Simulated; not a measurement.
A relaxation computed with an electronic-structure code, from input to last step.

```yaml
crystal:
  lattice:
    - [5.2994764545, 0.0, 0.0]
    - [0.0, 5.2994764545, 0.0]
    - [0.0, 0.0, 5.2994764545]
  atoms:
    - { symbol: Ca, position: [0.0, 0.0, 0.0] }
    - { symbol: Ca, position: [0.5, 0.5, 0.5] }
    - { symbol: Ti, position: [0.0, 0.5, 0.25] }
    - { symbol: Ti, position: [0.0, 0.5, 0.75] }
    - { symbol: Ti, position: [0.25, 0.0, 0.5] }
    - { symbol: Ti, position: [0.75, 0.0, 0.5] }
    - { symbol: Ti, position: [0.5, 0.75, 0.0] }
    - { symbol: Ti, position: [0.5, 0.25, 0.0] }
basis:
  ecutwfc: 500
kpoints:
  mp_grid: { grid: [4, 4, 4] }
hamiltonian:
  xc: r2scan
scf:
  occupations: { method: gaussian, width: 0.1 }
  lower_state_search: "off"
output:
  forces: true
  stress: true
  eigenvalues: true
relax:
  adjacent_minimum: "off"
  f_tol: 0.04
  max_steps: 70
  cell: { stress_tol: 0.4 }
```

```bash
dft run input.yaml --threads 1 --pin off --max-ram 2560MiB --backend cpu --events-out ev --progress --plain --runs-dir out
```

All numbers below come from DFT r2SCAN, scalar-relativistic, plane waves, PAW.

Of 4 frames 4 are shown, positions in Å and forces in eV/Å; the SCF threshold varies from step to step. Steps run on the plane waves of an earlier cell, with a Pulay correction in the pressure. The basis is chosen afresh for the last frame, the zero of the energies, and at times for earlier ones too; energy and pressure step there, also at an unchanged geometry.

```xyz
8
Lattice="5.2995 0.0000 0.0000 0.0000 5.2995 0.0000 0.0000 0.0000 5.2995" Properties=species:S:1:pos:R:3:forces:R:3 pbc="T T T" step=1 free_energy_over_end_meV_per_atom=46.70 pressure_GPa=7.78
Ca    0.0000    0.0000    0.0000    0.0000    0.0000    0.0000
Ca    2.6497    2.6497    2.6497    0.0000    0.0000    0.0000
Ti    0.0000    2.6497    1.3249    0.0000    0.0000    0.0000
Ti    0.0000    2.6497    3.9746    0.0000    0.0000    0.0000
Ti    1.3249    0.0000    2.6497    0.0000    0.0000    0.0000
Ti    3.9746    0.0000    2.6497    0.0000    0.0000    0.0000
Ti    2.6497    3.9746    0.0000    0.0000    0.0000    0.0000
Ti    2.6497    1.3249    0.0000    0.0000    0.0000    0.0000
8
Lattice="5.5578 0.0000 0.0000 0.0000 5.5578 0.0000 0.0000 0.0000 5.5578" Properties=species:S:1:pos:R:3:forces:R:3 pbc="T T T" step=2 free_energy_over_end_meV_per_atom=7.11 pressure_GPa=-2.24
Ca    0.0000    0.0000    0.0000    0.0000    0.0000    0.0000
Ca    2.7789    2.7789    2.7789    0.0000    0.0000    0.0000
Ti    0.0000    2.7789    1.3895    0.0000    0.0000    0.0000
Ti    0.0000    2.7789    4.1684    0.0000    0.0000    0.0000
Ti    1.3895    0.0000    2.7789    0.0000    0.0000    0.0000
Ti    4.1684    0.0000    2.7789    0.0000    0.0000    0.0000
Ti    2.7789    4.1684    0.0000    0.0000    0.0000    0.0000
Ti    2.7789    1.3895    0.0000    0.0000    0.0000    0.0000
8
Lattice="5.4956 0.0000 0.0000 0.0000 5.4956 0.0000 0.0000 0.0000 5.4956" Properties=species:S:1:pos:R:3:forces:R:3 pbc="T T T" step=3 free_energy_over_end_meV_per_atom=1.16 pressure_GPa=-0.25
Ca    0.0000    0.0000    0.0000    0.0000    0.0000    0.0000
Ca    2.7478    2.7478    2.7478    0.0000    0.0000    0.0000
Ti    0.0000    2.7478    1.3739    0.0000    0.0000    0.0000
Ti    0.0000    2.7478    4.1217    0.0000    0.0000    0.0000
Ti    1.3739    0.0000    2.7478    0.0000    0.0000    0.0000
Ti    4.1217    0.0000    2.7478    0.0000    0.0000    0.0000
Ti    2.7478    4.1217    0.0000    0.0000    0.0000    0.0000
Ti    2.7478    1.3739    0.0000    0.0000    0.0000    0.0000
8
Lattice="5.4956 0.0000 0.0000 0.0000 5.4956 0.0000 0.0000 0.0000 5.4956" Properties=species:S:1:pos:R:3:forces:R:3 pbc="T T T" step=4 free_energy_over_end_meV_per_atom=0.00 pressure_GPa=-0.22
Ca    0.0000    0.0000    0.0000    0.0000    0.0000    0.0000
Ca    2.7478    2.7478    2.7478    0.0000    0.0000    0.0000
Ti    0.0000    2.7478    1.3739    0.0000    0.0000    0.0000
Ti    0.0000    2.7478    4.1217    0.0000    0.0000    0.0000
Ti    1.3739    0.0000    2.7478    0.0000    0.0000    0.0000
Ti    4.1217    0.0000    2.7478    0.0000    0.0000    0.0000
Ti    2.7478    4.1217    0.0000    0.0000    0.0000    0.0000
Ti    2.7478    1.3739    0.0000    0.0000    0.0000    0.0000
```

The start puts this composition into another compound's structure type, which needn't suit it. At the end the space group is Pm-3n (tolerance 0.05 Å).

It took 59 s on 1 thread of Arm Neoverse V2 (shared host), peak memory 0.84 GiB.

The k mesh is coarse.